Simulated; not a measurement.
**ThSb, relaxed from a wurtzite start to space group P6_3/mmc (read at 0.02 Å)**

Computed with an electronic-structure code (plane waves, PAW, 420 eV cutoff): PBE, scalar-relativistic, no spin polarisation, Γ-centred 8×8×6 mesh, 0.05 eV Gaussian smearing; PAW files: the program's generated set soft_2.

```
Th Sb
1.0
     5.42897    0.00000    0.00000
    -2.71448    4.70162    0.00000
     0.00000    0.00000    6.27845
Th Sb
2 2
Direct
  0.66667 0.33333 0.06260
  0.33333 0.66667 0.56260
  0.66667 0.33333 0.56260
  0.33333 0.66667 0.06260
```

The start was a prototype's sites filled with these elements. The Crystallography Open Database lists the compound in space group Fm-3m (rock salt), so this is a trial structure.

The run above is the reference. The same cell was run again with other input settings; several of them aren't fit for production, so the rows show the settings' effect and aren't properties of the material.

| keys changed | outcome | ΔE (meV/atom) | P (GPa) | gap on the mesh (eV) | cell moment (μB) | largest force component (eV/Å) | SCF iterations | rough core-seconds | new warnings |
| --- | --- | --- | --- | --- | --- | --- | --- | --- | --- |
| none (reference) | converged | 0.0 | 0.0 | metal | – | 0.000 | – | – | – |
| scf.algorithm: "density_mixing"; hamiltonian.pseudopotentials: {"kind": "nc", "accuracy": "standard"}; scf.n_extra_bands: 32 | converged | – | -0.9 | metal | – | 0.000 | 8 | 14 | cutoff below recommended |
| hamiltonian.xc: "pbe" → "pbesol"; accuracy: "medium"; hamiltonian.hubbard: {"sites": [{"species": "Th", "l": "f", "u_eff": 1.0}], "double_counting": "amf"} | converged | – | -2.1 | metal | – | 0.000 | 10 | 14 | filled band counts differ across k points |
| kpoints.mp_grid.grid: [8, 8, 6] → [10, 10, 8]; scf.algorithm: "density_mixing"; hamiltonian.dispersion: "d3bjatm" | converged | – | -1.6 | metal | – | 0.000 | 7 | 15 | – |
| basis.ecutwfc: 420 → "500 eV" | converged | -1.0 | 0.0 | metal | – | 0.000 | 6 | 17 | – |
| scf.occupations.width: 0.05 → null; scf.occupations.method: "gaussian" → "tetrahedron" | converged | -1.9 | -0.1 | metal | – | 0.000 | 8 | 10 | band table not solved further; tetrahedron derivatives may miss energy slope |
| kpoints.mp_grid.grid: [8, 8, 6] → [5, 5, 4] | converged | -0.8 | -0.1 | metal | – | 0.000 | 6 | 4 | – |
| crystal.symmetry: {"detect": false} | converged | 0.0 | 0.0 | metal | – | 0.000 | 7 | 70 | – |
| scf.initial_density.chi_scale: 0.1 | converged | 0.0 | 0.0 | metal | – | 0.000 | 9 | 15 | – |

ΔE is the energy with the smearing extrapolated to zero. It is left out where the change alters the Hamiltonian or the spin treatment. The varied runs start from atomic densities (corrected by the program's trained start where that serves), with the default search for lower states unless a row changes it.

(1) What happens with these changes: basis.ecutwfc: 420 → "700 eV"?

Answer:

(1) outcome converged, ΔE (meV/atom) -1.2, P (GPa) 0.0, gap on the mesh (eV) metal, largest force component (eV/Å) 0.000, SCF iterations 6, rough core-seconds 30.

Changing scf.initial_density.chi_scale only steers the path to self-consistency, so the energy stays within 0.5 meV/atom.

Other pseudopotential files need their own cutoff; where it is too low, pressure and moments show the cutoff and not the files.

The pair part of a dispersion correction pulls inward (a three-body part mostly pushes out), and in metals and ionic crystals with large ions it often overbinds.

Of the reference: Spin–orbit coupling, which matters for such heavy elements, is left out.

Hardware for the timed runs behind this: 2 threads of Arm Neoverse V2. The hosts were shared with other jobs. The program was a development build.
